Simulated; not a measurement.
The elements of this relaxed trial crystal are hidden behind letters.

```
lattice vectors (Å)
   3.7308    0.0000    0.0000
  -1.8654    3.2309    0.0000
   0.0000    0.0000   12.8062
fractional positions
X 0.3333 0.6667 0.3782
X 0.6667 0.3333 0.8782
X 0.6667 0.3333 0.6218
X 0.3333 0.6667 0.1218
Z 0.6667 0.3333 0.2500
Z 0.3333 0.6667 0.7500
Z 0.3333 0.6667 0.5535
Z 0.6667 0.3333 0.0535
Z 0.3333 0.6667 0.9465
Z 0.6667 0.3333 0.4465
```

Method: DFT PBE, scalar-relativistic, plane waves, PAW, and for the lanthanide a 4f-in-core norm-conserving potential. Settings of the last relaxation (10-atom cell): 660 eV, 12×12×4 k points, Gaussian smearing of 0.10 eV, no spin polarisation.

* Space group: P6_3/mmc (No. 194)
* Conventional cell: a = 3.731 Å, c = 12.806 Å
* Volume per atom: 15.44 Å³
* Density: 6.27 g/cm³
* Formation energy: −0.33 eV/atom
* Gap on the 12×12×4 mesh of the 10-atom cell: 0 eV (a metal)

Energies are uncorrected and count from the elements' standard states at the same level.

Question: X is a lanthanide and Z is an s-block element of period 1. Which elements are they?

Answer: X = Nd, Z = H, so the formula is Nd2H3. Density times volume gives a mean mass of 6.27 × 15.44/1.6605 = 58.3 u per atom, and this set has 58.3 u. Among the elements that the hints allow, noble gases aside, only these give it. Nd has 4 H at 2.24–2.33 Å and 3 H at 2.71 Å; H on a site of symmetry -6m2 has 2 H at 2.52 Å and 6 Nd at 2.71 Å; H on a site of symmetry 3m has 4 Nd at 2.24–2.33 Å and 4 H at 2.52–2.55 Å.

A structure relaxed within its symmetry needn't be a true minimum. Another cell of the same search, in R3m, lies 164 meV/atom lower, so this cell isn't the stable form at this level.

The lanthanide is trivalent by construction, without f bands, f moments or other valences. The reference runs of the other elements, and any phases without the lanthanide, used 420 eV, which shifts energies against them by under 10 meV/atom. The lanthanide's reference is the lowest of its hcp, dhcp and fcc cells.

Cost: 3 of the runs behind this (PBE cell relaxation; inputs of 5 to 10 atoms) took 23 s to 3.1 min of wall time each, on one thread of Arm Neoverse V1. Launch command: `dft run input.yaml --threads 1 --pin off --max-ram 2816MiB --backend cpu --events-out ev --progress --plain --runs-dir out`. The hosts were shared with other jobs. The program was a development build.
